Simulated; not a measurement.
**NaYSe2 single point**

The input, for the program (plane waves, PAW):

```yaml
crystal:
  lattice:
    - [4.107906, 0.0, 0.0]
    - [-2.053953, 3.557554, 0.0]
    - [-2.053953, 1.185851, 6.86898]
  atoms:
    - { symbol: "Y", position: [0.5, 0.5, 0.5] }
    - { symbol: Na, position: [0.0, 0.0, 0.0] }
    - { symbol: Se, position: [0.2426, 0.7574, 0.7278] }
    - { symbol: Se, position: [0.7574, 0.2426, 0.2722] }
  symmetry: { tolerance: 0.0003 }
kpoints:
  mp_grid: { grid: [7, 7, 7], shift: [0, 0, 0] }
  band_path:
    path:
      - [0.0, 0.0, 0.0]
      - [0.0, 0.0, 0.5]
      - [0.6269279, -0.31346395, 0.18653605]
      - [0.68653605, -0.3730721, -0.18653605]
      - [0.5, 0.0, 0.0]
      - [0.0, 0.0, 0.0]
      - [0.68653605, -0.34326802, -0.34326802]
      - [0.65673198, -0.34326802, 0.0]
      - [0.5, -0.5, 0.0]
      - [0.0, 0.0, 0.0]
    npoints: 6
magnetization:
  spin_polarized: false
scf:
  occupations: { method: fermi_dirac, width: 0.0353 }
  lower_state_search: "off"
  max_iter: 200
hamiltonian:
  pseudopotentials: { kind: paw }
  xc: pbe
basis:
  ecutwfc: 420
  fft_grid_basis: typed
output:
  forces: true
  stress: true
  eigenvalues: true
  bader: true
  populations: true
  elf: true
  write_potential: true
  volumetric_format: npy
  dos:
    e_range: [-12, 8]
    de: 0.05
    projected: { site_lists: { Na: [Na], Se: [Se], "Y": ["Y"] } }
checkpoint:
  read: saved_state
```

The run starts from an earlier solution of this cell. 

Output (shortened):

```
SCF iter   1: F=—  Δρ=4.13e-4  dr2=2.02e-4
SCF iter   2: F=—  Δρ=2.48e-4  dr2=6.43e-5
SCF iter   3: F=—  Δρ=6.81e-5  dr2=6.28e-6
SCF iter   4: F=—  Δρ=1.78e-5  dr2=3.50e-7
SCF iter   5: F=-16280.1226 eV  Δρ=8.37e-6  dr2=4.39e-8
Free energy (F): -16280.1226 eV
Harris-Foulkes:  -16280.1226 eV  (|F-HF|=8.64e-8)
Internal energy: -16280.1226 eV  (E = F + TS)
E sigma→0 (E₀):  -16280.1226 eV
Fermi energy:    7.8783 eV
--- Forces (eV/Å), atoms counted from 1 ---
  atom   1  Y      0.0000     0.0000     0.0000
  atom   2  Na     0.0000     0.0000     0.0000
  atom   3  Se     0.0000     0.0000     0.3056
  atom   4  Se     0.0000     0.0000    -0.3056
--- Stress (GPa, compression-positive) ---
        2.0399       0.0000       0.0000
        0.0000       2.0399       0.0000
        0.0000       0.0000       2.4069
  P = ⅓ Tr σ = 2.1622 GPa (21.622 kbar)
--- Löwdin populations: 4 sites ---
  site symbol       q [e]
     0      Y     10.3150
     1     Na      8.3316
     2     Se     16.6292
     3     Se     16.6292
  spilling = 0.0018 (of n_electrons = 52.0000)
--- Bader charges: 4 sites ---
  site symbol  charge [e]  shift [e]
     0      Y      1.8717     0.0000
     1     Na      0.8433     0.0001
     2     Se     -1.3575     0.0000
     3     Se     -1.3575     0.0000
```

Origin: a known structure type with other elements, at an estimated volume, so it need not be a known compound.

Cost: the run behind this (4 atoms in its input) needed 27 s on one thread (processor not recorded). The program was a development build.
